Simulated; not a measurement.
# armchair GaN nanoribbon (N = 6, H edges): bands under strain, part 2 of 3

Aim: is the armchair GaN nanoribbon (N = 6, H edges) a metal or a semiconductor?

DFT PBE, plane waves, PAW; relaxation of a wire's period (the session's first sound run).

So far. Step 2 (The relaxed wire): The cell's length comes to 5.572 Å with spin left out.

## Step 3: The wire at its relaxed period

This step: DFT PBE, plane waves, PAW; bands of a perfect wire.

At the relaxed period the bands are computed along the axis; those that cross an energy going forward count the channels that a perfect wire would open there.

File input.yaml:

```yaml
crystal:
  lattice:
    - [17.661, 0.0, 0.0]
    - [0.0, 7.0, 0.0]
    - [0.0, 0.0, 5.5723791857]
  atoms:
    - { symbol: Ga, position: [0.27114484, 0.5, 0.997290778] }
    - { symbol: Ga, position: [0.45406908, 0.5, 0.004485144] }
    - { symbol: Ga, position: [0.635437309, 0.5, 0.005193369] }
    - { symbol: "N", position: [0.276902514, 0.5, 0.325717779] }
    - { symbol: "N", position: [0.45509848, 0.5, 0.337397403] }
    - { symbol: "N", position: [0.636968591, 0.5, 0.337657061] }
    - { symbol: H, position: [0.805702316, 0.5, 0.360729889] }
    - { symbol: H, position: [0.22727644, 0.5, 0.418915964] }
    - { symbol: Ga, position: [0.364549822, 0.5, 0.505193369] }
    - { symbol: Ga, position: [0.545918051, 0.5, 0.504485144] }
    - { symbol: Ga, position: [0.728842291, 0.5, 0.497290778] }
    - { symbol: "N", position: [0.36301854, 0.5, 0.837657061] }
    - { symbol: "N", position: [0.544888651, 0.5, 0.837397403] }
    - { symbol: "N", position: [0.723084617, 0.5, 0.825717779] }
    - { symbol: H, position: [0.194284815, 0.5, 0.860729889] }
    - { symbol: H, position: [0.772710691, 0.5, 0.918915964] }
kpoints:
  mp_grid: { grid: [1, 1, 15] }
  band_path: { path: ["Γ", Z], npoints: 90 }
scf:
  occupations: { method: fermi_dirac, width: 0.05 }
hamiltonian:
  xc: pbe
output:
  dos: { e_range: [-5, 4] }
  write_potential: true
  write_density: true
  volumetric_format: npy
```

The run is started by

```bash
$ dft run input.yaml --threads 4 --pin off --max-ram 16384MiB --backend cpu --events-out ev --progress --plain --runs-dir out
```

Numbers of over 12 decimals in the logs are rounded to 6 here.

Log:

```text
[...]
Crystal: 16 atoms, lattice volume = 688.897 Å³
Basis set: ecut = 420 eV, 13415 PW (Γ)
Bands: 72, of which v1, the nominal top of the filled ones, is band 56 counted from 1 (55 counted from 0)
Symmetry: 4 space group operations
[...]
k-points: 8 of 15 (time reversal used)
[...]
SCF iter   1: F=—  HF=-25066.523056 eV  |F-HF|=—  |Δ(HF+E_count)|=         —  Δρ=2.04e-3  dr2=2.17e-2  ethr=1.77e-3  ⟨swp⟩=6.1  Hψ=2500  notcnv=0  defer=9
[...]
SCF iter   8: F=-25066.538508 eV  HF=-25066.538508 eV  |F-HF|=3.80e-8  |Δ(HF+E_count)|=   1.04e-7  Δρ=1.86e-6  dr2=1.93e-8  ethr=8.93e-11  ⟨swp⟩=10.8  Hψ=2429  notcnv=0
SCF 1 converged in 8 iterations: F = -25066.538508 eV  dr2 = 1.93e-8
[...]
NSCF: frozen V_eff on 91 k-points
WARN: The output density's exchange-correlation potential varies sharply where the density is thin. Do not read a vacuum level from v_tot or v_xc, or from such a field of the output density. On a cell that repeats whose density bears no net charge and no dipole along the vacuum's axis use v_es (v_loc + v_h of the components); under efield.dipole_correction with no amplitude use v_es + v_field, which holds any externa [...]
SCF converged after 8 iterations
Free energy (F): -25066.538508 eV
[...]
Internal energy: -25066.538508 eV  (E = F + TS)
E sigma→0 (E₀):  -25066.538508 eV
Fermi energy:    -0.954745 eV
[...]
--- Band table (eV; the first three rows and the last of 8) ---
  k-point 0: bands = [... 52 lower, -2.9367, -2.5301, -2.4466, -2.3427, 0.4077, 1.6190, 2.1535, 2.2260, ... 12 higher]
  k-point 1: bands = [... 52 lower, -2.9833, -2.5637, -2.4527, -2.3661, 0.4477, 1.6214, 2.1505, 2.2272, ... 12 higher]
  k-point 2: bands = [... 52 lower, -3.1124, -2.6611, -2.4702, -2.4341, 0.5624, 1.6322, 2.1393, 2.2297, ... 12 higher]
  k-point 7: bands = [... 52 lower, -3.3594, -3.1924, -2.7945, -2.7212, 1.7572, 1.9916, 2.1021, 2.1336, ... 12 higher]
```

It took 91 s on 4 threads of Arm Neoverse V1, shared host; peak memory 2.8 GiB; 6 min of CPU time.

In the SCF lines HF is the Harris–Foulkes energy and dr2 the Hartree energy of the density residual, in eV; the loop may stop once dr2 is under the threshold and the program's other checks hold. Hψ counts applications of the Hamiltonian.

Numbers from this step:

- band gap: 2.750 eV

The electronic bands at the labelled points (eV, zero at the Fermi level; v1 is the highest filled band, c1 the lowest empty one):

| point | v4 | v3 | v2 | v1 | c1 | c2 | c3 | c4 |
| --- | --- | --- | --- | --- | --- | --- | --- | --- |
| Γ | -1.98 | -1.58 | -1.49 | -1.39 | 1.36 | 2.57 | 3.11 | 3.18 |
| halfway | -2.08 | -2.00 | -1.69 | -1.57 | 1.86 | 2.66 | 3.06 | 3.18 |
| Z | -2.32 | -2.32 | -1.80 | -1.80 | 2.84 | 2.84 | 3.07 | 3.07 |

The gap is 2.75 eV, with spin left out.

The path shows a direct gap of 2.75 eV (valence top at Γ, conduction bottom at Γ).

## Step 4: Strain along the wire, period over the relaxed period 0.96, k-mesh 1×1×12

This step: DFT PBE, plane waves, PAW; relaxation at a fixed period.

The period is set to 0.96 times the relaxed one and the atoms relax within it: strain changes bond lengths and angles, which shifts the bands against each other. Against the first PBE run of this kind, the mesh along the wire has 12 points against 15.

The cell differs from the one that the last finished run ended in (c 5.572 → 5.349 Å).

input.yaml, as its differences from that of step 3:

```diff
@@ -4,3 +4,3 @@
     - [0.0, 7.0, 0.0]
-    - [0.0, 0.0, 5.5723791857]
+    - [0.0, 0.0, 5.3494840183]
   atoms:
@@ -23,3 +23,3 @@
 kpoints:
-  mp_grid: { grid: [1, 1, 15] }
+  mp_grid: { grid: [1, 1, 12] }
   band_path: { path: ["Γ", Z], npoints: 90 }
@@ -29,6 +29,6 @@
   xc: pbe
+relax:
+  max_steps: 40
+  f_tol: 0.02
 output:
-  dos: { e_range: [-5, 4] }
-  write_potential: true
-  write_density: true
-  volumetric_format: npy
+  stress: true
```

Log:

```text
Warning: output.stress: scf.convergence.dr2_threshold = 1e-7 eV (the SCF's general default) is looser than the 1.6e-9 eV advised for a printed stress (1e-10 eV for each atom of the cell: 16). What an SCF threshold leaves in a stress goes as its square root, and in the free energy as the threshold itself, and one threshold admits the most on a small cell: [figures from the program's tests cut] Every solve of this run  [...]
[...]
Crystal: 16 atoms, lattice volume = 661.341 Å³
Basis set: ecut = 420 eV, 12893 PW (Γ), exchange–correlation on 240×96×72 points (8 copies of the dense FFT grid, shifted against one another)
Bands: 72, of which v1, the nominal top of the filled ones, is band 56 counted from 1 (55 counted from 0)
Symmetry: 4 space group operations
[...]
k-points: 7 of 12 (time reversal used)
[...]
SCF iter   1: F=—  HF=-25066.036497 eV  |F-HF|=—  |Δ(HF+E_count)|=         —  Δρ=2.05e-3  dr2=2.04e-2  ethr=1.77e-3  ⟨swp⟩=6.0  Hψ=2197  notcnv=0  defer=13
[...]
SCF iter   6: F=-25066.055229 eV  HF=-25066.055226 eV  |F-HF|=2.32e-6  |Δ(HF+E_count)|=   1.09e-6  Δρ=1.77e-5  dr2=1.60e-6  ethr=8.93e-9  ⟨swp⟩=5.0  Hψ=1761  notcnv=0
SCF 1 converged in 6 iterations: F = -25066.055229 eV  dr2 = 1.60e-6
[...]
relax step   1: F+E_penalty+E_count = -25066.05522861 eV  Δ(F+E_penalty+E_count) = +0.000e0 eV  max|allowed force component| = 1.290e0 eV/Å  Δτ_max = 0.0000 Å  (6 SCF iters, dr2 threshold 1.00e-5 eV, accepted)
[...]
SCF iter   5: F=-25066.233840 eV  HF=-25066.233874 eV  |F-HF|=3.36e-5  |Δ(HF+E_count)|=   2.28e-5  Δρ=8.13e-5  dr2=4.64e-5  ethr=8.93e-8  ⟨swp⟩=3.0  Hψ=1999  notcnv=0
SCF 2 converged in 5 iterations: F = -25066.233840 eV  dr2 = 4.64e-5
relax step   2: F+E_penalty+E_count = -25066.23384029 eV  Δ(F+E_penalty+E_count) = -1.786e-1 eV  max|allowed force component| = 6.394e-1 eV/Å  Δτ_max = 0.0699 Å  (5 SCF iters, dr2 threshold 1.00e-4 eV, accepted)
SCF iter   1: F=—  HF=-25066.325852 eV  |F-HF|=—  |Δ(HF+E_count)|=         —  Δρ=4.19e-3  dr2=7.37e-2  ethr=7.22e-4  ⟨swp⟩=4.0  Hψ=1253  notcnv=0  defer=60
[...]
SCF iter   6: F=-25066.306754 eV  HF=-25066.306756 eV  |F-HF|=1.94e-6  |Δ(HF+E_count)|=   7.30e-6  Δρ=2.47e-5  dr2=4.12e-6  ethr=2.28e-8  ⟨swp⟩=5.0  Hψ=1752  notcnv=0
SCF 3 converged in 6 iterations: F = -25066.306754 eV  dr2 = 4.12e-6
relax step   3: F+E_penalty+E_count = -25066.30675429 eV  Δ(F+E_penalty+E_count) = -7.291e-2 eV  max|allowed force component| = 1.380e-1 eV/Å  Δτ_max = 0.0548 Å  (6 SCF iters, dr2 threshold 2.56e-5 eV, accepted)
[...]
relax step   4: F+E_penalty+E_count = -25066.30731547 eV  Δ(F+E_penalty+E_count) = -5.612e-4 eV  max|allowed force component| = 7.750e-2 eV/Å  Δτ_max = 0.0201 Å  (6 SCF iters, dr2 threshold 1.19e-6 eV, accepted)
[...]
relax step   5: F+E_penalty+E_count = -25066.30859338 eV  Δ(F+E_penalty+E_count) = -1.278e-3 eV  max|allowed force component| = 2.440e-2 eV/Å  Δτ_max = 0.0133 Å  (6 SCF iters, accepted)
SCF iter   1: F=—  HF=-25066.308681 eV  |F-HF|=—  |Δ(HF+E_count)|=         —  Δρ=1.70e-4  dr2=1.69e-4  ethr=8.44e-7  ⟨swp⟩=2.0  Hψ=1065  notcnv=0  defer=61
[...]
SCF iter   5: F=-25066.308669 eV  HF=-25066.308669 eV  |F-HF|=1.48e-8  |Δ(HF+E_count)|=   3.21e-8  Δρ=3.64e-6  dr2=6.12e-8  ethr=8.93e-11  ⟨swp⟩=3.0  Hψ=1903  notcnv=0
SCF 6 converged in 5 iterations: F = -25066.308669 eV  dr2 = 6.12e-8
relax step   6: F+E_penalty+E_count = -25066.30866866 eV  Δ(F+E_penalty+E_count) = -7.528e-5 eV  max|allowed force component| = 4.380e-3 eV/Å  Δτ_max = 0.0022 Å  (5 SCF iters, accepted)
[...]
the band table was solved once a step of the walk had ended and its energy, with any forces and stress, was formed, with the checks that follow a solve (2706 applications of the Hamiltonian). They found nothing against the state; the energy, forces and stress were not computed again (output.eigenvalues in the input reference)
[...]
SCF converged after 5 iterations
Free energy (F): -25066.308669 eV
[...]
Internal energy: -25066.308669 eV  (E = F + TS)
E sigma→0 (E₀):  -25066.308669 eV
Fermi energy:    -0.737509 eV
[...]
--- Forces (eV/Å), atoms counted from 1 ---
  atom   1  Ga     0.00181402    -0.00000000    -0.00264874
  atom   2  Ga     0.00071736    -0.00000000     0.00127065
  atom   3  Ga    -0.00134722     0.00000000     0.00438454
  atom   4  N     -0.00318631     0.00000000     0.00053100
  atom   5  N      0.00326562    -0.00000000    -0.00244000
  atom   6  N      0.00211270    -0.00000000    -0.00305350
  atom   7  H     -0.00039924     0.00000000     0.00091026
  atom   8  H     -0.00129712     0.00000000     0.00108083
  atom   9  Ga     0.00134722    -0.00000000     0.00438454
  atom  10  Ga    -0.00071736     0.00000000     0.00127065
  atom  11  Ga    -0.00181402     0.00000000    -0.00264874
  atom  12  N     -0.00211270     0.00000000    -0.00305350
  atom  13  N     -0.00326562     0.00000000    -0.00244000
  atom  14  N      0.00318631    -0.00000000     0.00053100
  atom  15  H      0.00039924    -0.00000000     0.00091026
  atom  16  H      0.00129712    -0.00000000     0.00108083
  max |Σ_I F_I| component: 7.01e-5 eV/Å
--- Stress (GPa, compression-positive) ---
        0.002465      -0.000000      -0.000000
       -0.000000       0.208563       0.000000
       -0.000000       0.000000       2.664510
  P = ⅓ Tr σ = 0.9585 GPa (9.585 kbar)
--- Band table (eV; the first three rows and the last of 7) ---
  k-point 0: bands = [... 52 lower, -2.5157, -2.3542, -2.3044, -2.1612, 0.6717, 1.8362, 2.3229, 2.3982, ... 12 higher]
  k-point 1: bands = [... 52 lower, -2.5809, -2.3771, -2.3448, -2.1987, 0.7270, 1.8429, 2.3065, 2.4123, ... 12 higher]
  k-point 2: bands = [... 52 lower, -2.7735, -2.5251, -2.3775, -2.3069, 0.8860, 1.8692, 2.2626, 2.3919, ... 12 higher]
  k-point 6: bands = [... 52 lower, -3.1513, -3.1513, -2.6555, -2.6555, 2.0736, 2.0736, 2.1900, 2.1900, ... 12 higher]
--- Relaxed structure (6 steps of the walk, 6 accepted, 0 SCFs on fresh bases) ---
  F+E_penalty+E_count = -25066.30866866 eV   max|allowed force component| = 4.380e-3 eV/Å
  atoms:
    - { symbol: Ga, position: [0.265900, 0.500000, 0.991918] }
    - { symbol: Ga, position: [0.452957, 0.500000, -0.000141742] }
    - { symbol: Ga, position: [0.637858, 0.500000, 0.000525021] }
    - { symbol: N, position: [0.271776, 0.500000, 0.331164] }
    - { symbol: N, position: [0.454397, 0.500000, 0.341949] }
    - { symbol: N, position: [0.639932, 0.500000, 0.342967] }
    - { symbol: H, position: [0.809388, 0.500000, 0.342126] }
    - { symbol: H, position: [0.223895, 0.500000, 0.436880] }
    - { symbol: Ga, position: [0.362129, 0.500000, 0.500525] }
    - { symbol: Ga, position: [0.547031, 0.500000, 0.499858] }
    - { symbol: Ga, position: [0.734088, 0.500000, 0.491918] }
    - { symbol: N, position: [0.360055, 0.500000, 0.842967] }
    - { symbol: N, position: [0.545590, 0.500000, 0.841949] }
    - { symbol: N, position: [0.728211, 0.500000, 0.831164] }
    - { symbol: H, position: [0.190599, 0.500000, 0.842126] }
    - { symbol: H, position: [0.776092, 0.500000, 0.936880] }
```

Elapsed: 1.8 min, on 4 threads; peak memory 2.7 GiB; 7.3 min of CPU time.

The steps of the relaxation:

| step | energy less that of the first step (eV) | largest force component (eV/Å) |
| --- | --- | --- |
| 1 | 0.0000 | 1.2905 |
| 2 | -0.1786 | 0.6394 |
| 3 | -0.2515 | 0.1380 |
| 4 | -0.2521 | 0.0775 |
| 5 | -0.2534 | 0.0244 |
| 6 | -0.2534 | 0.0044 |

Forces are held to the 4 operations that the run works with; a distortion that breaks them can't arise in this run.

The atoms that moved most (Å):

| atom | dx | dy | dz | length |
| --- | --- | --- | --- | --- |
| H15 | -0.065 | 0.000 | -0.100 | 0.119 |
| H7 | 0.065 | 0.000 | -0.100 | 0.119 |
| H8 | -0.060 | 0.000 | 0.096 | 0.113 |
| H16 | 0.060 | 0.000 | 0.096 | 0.113 |
| Ga11 | 0.093 | 0.000 | -0.029 | 0.097 |
| Ga1 | -0.093 | 0.000 | -0.029 | 0.097 |
| N4 | -0.091 | 0.000 | 0.029 | 0.095 |
| N14 | 0.091 | 0.000 | 0.029 | 0.095 |

The relaxed structure:

```xyz
16
Lattice="17.6610 0.0000 0.0000 0.0000 7.0000 0.0000 0.0000 0.0000 5.3495" Properties=species:S:1:pos:R:3
Ga    4.6961    3.5000    5.3063
Ga    7.9997    3.5000   -0.0008
Ga   11.2652    3.5000    0.0028
N     4.7998    3.5000    1.7716
N     8.0251    3.5000    1.8292
N    11.3018    3.5000    1.8347
H    14.2946    3.5000    1.8302
H     3.9542    3.5000    2.3371
Ga    6.3956    3.5000    2.6776
Ga    9.6611    3.5000    2.6740
Ga   12.9647    3.5000    2.6315
N     6.3589    3.5000    4.5094
N     9.6357    3.5000    4.5040
N    12.8609    3.5000    4.4463
H     3.3662    3.5000    4.5049
H    13.7066    3.5000    5.0118
```

This step gave:

| Item | Value |
| --- | --- |
| band gap | 2.833 eV |

The electronic bands at the labelled points (eV, zero at the Fermi level; v1 is the highest filled band, c1 the lowest empty one):

| point | v4 | v3 | v2 | v1 | c1 | c2 | c3 | c4 |
| --- | --- | --- | --- | --- | --- | --- | --- | --- |
| Γ | -1.78 | -1.62 | -1.57 | -1.42 | 1.41 | 2.57 | 3.06 | 3.14 |
| halfway | -2.22 | -2.02 | -1.74 | -1.68 | 1.87 | 2.67 | 2.95 | 3.10 |
| Z | -2.41 | -2.41 | -1.92 | -1.92 | 2.81 | 2.81 | 2.93 | 2.93 |

The gap is 2.83 eV, against 2.75 eV under PBE at the relaxed period.

## Step 5: Strain along the wire, period over the relaxed period 0.98, k-mesh 1×1×11

The period is set to 0.98 times the relaxed one and the atoms relax within it: strain changes bond lengths and angles, which shifts the bands against each other. Against the first PBE run of this kind, the mesh along the wire has 11 points against 15.

The cell differs from the one that the last finished run ended in (c 5.349 → 5.461 Å).

input.yaml, as its differences from that of step 4:

```diff
@@ -4,3 +4,3 @@
     - [0.0, 7.0, 0.0]
-    - [0.0, 0.0, 5.3494840183]
+    - [0.0, 0.0, 5.460931602]
   atoms:
@@ -23,3 +23,3 @@
 kpoints:
-  mp_grid: { grid: [1, 1, 12] }
+  mp_grid: { grid: [1, 1, 11] }
   band_path: { path: ["Γ", Z], npoints: 90 }
```

Log:

```text
[...]
Crystal: 16 atoms, lattice volume = 675.119 Å³
Basis set: ecut = 420 eV, 13171 PW (Γ), exchange–correlation on 240×96×80 points (8 copies of the dense FFT grid, shifted against one another)
Bands: 72, of which v1, the nominal top of the filled ones, is band 56 counted from 1 (55 counted from 0)
Symmetry: 4 space group operations
[...]
- { symbol: H, position: [0.225558, 0.5, 0.427705] }
    - { symbol: Ga, position: [0.363396, 0.5, 0.503032] }
    - { symbol: Ga, position: [0.546458, 0.5, 0.502358] }
    - { symbol: Ga, position: [0.731391, 0.5, 0.494805] }
    - { symbol: N, position: [0.361590, 0.5, 0.840173] }
    - { symbol: N, position: [0.545217, 0.5, 0.839518] }
    - { symbol: N, position: [0.725638, 0.5, 0.828540] }
    - { symbol: H, position: [0.192603, 0.5, 0.851256] }
    - { symbol: H, position: [0.774429, 0.5, 0.927705] }
[key lines of the parts left out:]
SCF converged after 6 iterations
Free energy (F): -25066.480660 eV
Fermi energy:    -0.845180 eV
P = ⅓ Tr σ = 0.5150 GPa (5.150 kbar)
```

The job ended after 1.8 min (4 threads; peak memory 2.8 GiB).

The steps of the relaxation:

| step | energy less that of the first step (eV) | largest force component (eV/Å) |
| --- | --- | --- |
| 1 | 0.0000 | 0.5647 |
| 2 | -0.0405 | 0.2840 |
| 3 | -0.0561 | 0.0593 |
| 4 | -0.0562 | 0.0351 |
| 5 | -0.0564 | 0.0140 |

Forces are held to the 4 operations that the run works with; a distortion that breaks them can't arise in this run.

The atoms that moved most (Å):

| atom | dx | dy | dz | length |
| --- | --- | --- | --- | --- |
| H7 | 0.030 | 0.000 | -0.052 | 0.060 |
| H15 | -0.030 | 0.000 | -0.052 | 0.060 |
| H16 | 0.030 | 0.000 | 0.048 | 0.057 |
| H8 | -0.030 | 0.000 | 0.048 | 0.057 |
| N4 | -0.045 | 0.000 | 0.015 | 0.048 |
| N14 | 0.045 | 0.000 | 0.015 | 0.048 |
| Ga11 | 0.045 | 0.000 | -0.014 | 0.047 |
| Ga1 | -0.045 | 0.000 | -0.014 | 0.047 |

The relaxed structure:

```xyz
16
Lattice="17.6610 0.0000 0.0000 0.0000 7.0000 0.0000 0.0000 0.0000 5.4609" Properties=species:S:1:pos:R:3
Ga    4.7437    3.5000    5.4326
Ga    8.0098    3.5000    0.0129
Ga   11.2428    3.5000    0.0166
N     4.8453    3.5000    1.7941
N     8.0317    3.5000    1.8541
N    11.2747    3.5000    1.8577
H    14.2592    3.5000    1.9182
H     3.9836    3.5000    2.3357
Ga    6.4179    3.5000    2.7470
Ga    9.6510    3.5000    2.7433
Ga   12.9171    3.5000    2.7021
N     6.3860    3.5000    4.5881
N     9.6291    3.5000    4.5846
N    12.8155    3.5000    4.5246
H     3.4016    3.5000    4.6486
H    13.6772    3.5000    5.0661
```

The electronic bands at the labelled points (eV, zero at the Fermi level; v1 is the highest filled band, c1 the lowest empty one):

| point | v4 | v3 | v2 | v1 | c1 | c2 | c3 | c4 |
| --- | --- | --- | --- | --- | --- | --- | --- | --- |
| Γ | -1.88 | -1.59 | -1.55 | -1.41 | 1.39 | 2.58 | 3.09 | 3.17 |
| halfway | -2.15 | -2.01 | -1.72 | -1.63 | 1.87 | 2.67 | 3.00 | 3.14 |
| Z | -2.37 | -2.37 | -1.87 | -1.87 | 2.83 | 2.83 | 3.00 | 3.00 |

The gap is 2.80 eV, against 2.75 eV under PBE at the relaxed period.

(Continued in part 3 of 3.)

[Logs are printed without paths, hosts, clocks, repeated set-up lines and the standing remarks that a program may print on its own settings, such as how far it seeks lower states.]

[Hosts, paths, dates, database ids (printed as entryN), source tags and the programs' standing remarks are cut or masked in the printed files.]
